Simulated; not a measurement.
All numbers below come from DFT PBE, scalar-relativistic, plane waves, PAW. All cells share a 420 eV cutoff and Γ-centred k meshes spaced at most about 0.3 Å⁻¹ (about 0.25 or finer for metals, 2π included). No spin polarisation.

All energies are static (0 K, no zero-point motion).

Task: Which of these relaxed structures of Si₂Ge₂P is the lowest in energy?
A.

```
Si Ge P
1.0
     3.60512    0.00000    0.00000
     0.00000    3.60512    0.00000
     0.00000    0.00000    6.83060
Si Ge P
2 2 1
Direct
  0.50000 0.50000 0.82346
  0.50000 0.50000 0.17654
  0.50000 0.00000 0.50000
  0.00000 0.50000 0.50000
  0.00000 0.00000 0.00000
```

B.

```
Si Ge P
1.0
     3.52362    0.00000    0.00000
    -1.76181    3.05155    0.00000
     0.00000    0.00000    8.07093
Si Ge P
2 2 1
Direct
  0.66667 0.33333 0.82319
  0.33333 0.66667 0.17681
  0.66667 0.33333 0.38878
  0.33333 0.66667 0.61122
  0.00000 0.00000 0.00000
```

C.

```
Si Ge P
1.0
     4.57105    0.00000    0.00000
    -2.28553    3.95865    0.00000
     0.00000    0.00000    7.13674
Si Ge P
2 2 1
Direct
  0.00000 0.00000 0.99548
  0.00000 0.00000 0.67234
  0.33333 0.66667 0.15076
  0.66667 0.33333 0.15076
  0.00000 0.00000 0.38124
```

D.

```
Si Ge P
1.0
     4.54305    0.00000    0.00000
    -2.27153    3.93440    0.00000
     0.00000    0.00000    7.00943
Si Ge P
2 2 1
Direct
  0.00000 0.00000 0.69494
  0.00000 0.00000 0.30506
  0.33333 0.66667 0.50000
  0.66667 0.33333 0.50000
  0.00000 0.00000 0.00000
```

Result: B. The next of these, A, lies 0.32 eV/atom higher. Forms: B P-3m1; A P4/mmm; D P6/mmm; C P6mm. Counting Ge or Si atoms around P (for each partner element, those within 1.25 times its shortest distance or 1.15 times the sum of covalent radii, where it is the nearest in units of that sum or under 1.3; the shortest distance is added where it exceeds 1.18 times the sum of covalent radii): B has P 6; A has P 8 from 2.8 Å; D has P 2; C has P 1. A holds Si–Si pairs (shortest 2.41 Å) and Ge–Ge nets (shortest 2.55 Å); D holds Ge–Ge nets (shortest 2.62 Å); C holds Si–Si pairs (shortest 2.31 Å) and Ge–Ge nets (shortest 2.64 Å) (bonds between like non-metal atoms; other contacts aren't counted). All come from invented guesses. Shaken at random and relaxed again, B came back. The lowest form computed isn't among them: it has space group R-3m (No. 166), 17.3 Å³/atom and lies 22 meV/atom below the best shown. Even the lowest of the cells shown lies +0.25 eV/atom against the elements.

Weakly bound directions are ill-defined at this level, which has no dispersion term (P6/mmm), and this can change margins and order among such cells. Cells without such a test can be saddle points. Some candidate types were left out of the draw beforehand, so a known form may be missing.
